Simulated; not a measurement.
# Property card for CsHg

Method: DFT PBE, scalar-relativistic, plane waves, PAW.

Settings: cutoff 420 eV, Γ-centred mesh 12×12×12 on the computed 2-atom cell, Gaussian smearing of 0.10 eV; no spin polarisation.

The structure is relaxed at this level of theory with its symmetry kept, and needn't be the ground state of this composition.

```cif
data_structure
_symmetry_space_group_name_H-M 'P 1'
_symmetry_Int_Tables_number 1
_cell_length_a 5.5123
_cell_length_b 5.5123
_cell_length_c 5.5123
_cell_angle_alpha 60.000
_cell_angle_beta 60.000
_cell_angle_gamma 60.000
_cell_volume 118.44
loop_
_atom_site_label
_atom_site_type_symbol
_atom_site_fract_x
_atom_site_fract_y
_atom_site_fract_z
_atom_site_occupancy
Cs1 Cs 0.50000 0.50000 0.50000 1
Hg1 Hg 0.00000 0.00000 0.00000 1
```

* Space group: Fm-3m (No. 225)
* Volume per atom: 59.22 Å³
* Formation energy from the elements' standard states (uncorrected): -0.163 eV/atom
* Kohn–Sham band gap: none (metal)
* Density of states at the Fermi level: 2.1 states/eV per cell
* Bader charge by site (e): Cs (1 in the cell) 0.59, Hg (1 in the cell) -0.59

Spin-orbit coupling is left out, which matters for the bands of heavy elements.

The cell was found from a structure generator's guess, not taken from experiment.

Wall-clock times with 2 atoms in the input, where recorded: PBE cell relaxation, 19 s; PBE single point, 33 s. They ran on one thread of Arm Neoverse V1. Launch command: `dft run input.yaml --threads 1 --pin off --max-ram 2048MiB --backend cpu --events-out ev --progress --plain --runs-dir out`. This isn't a like-for-like benchmark. The hosts were shared, so the times are rough. The program was a development build.
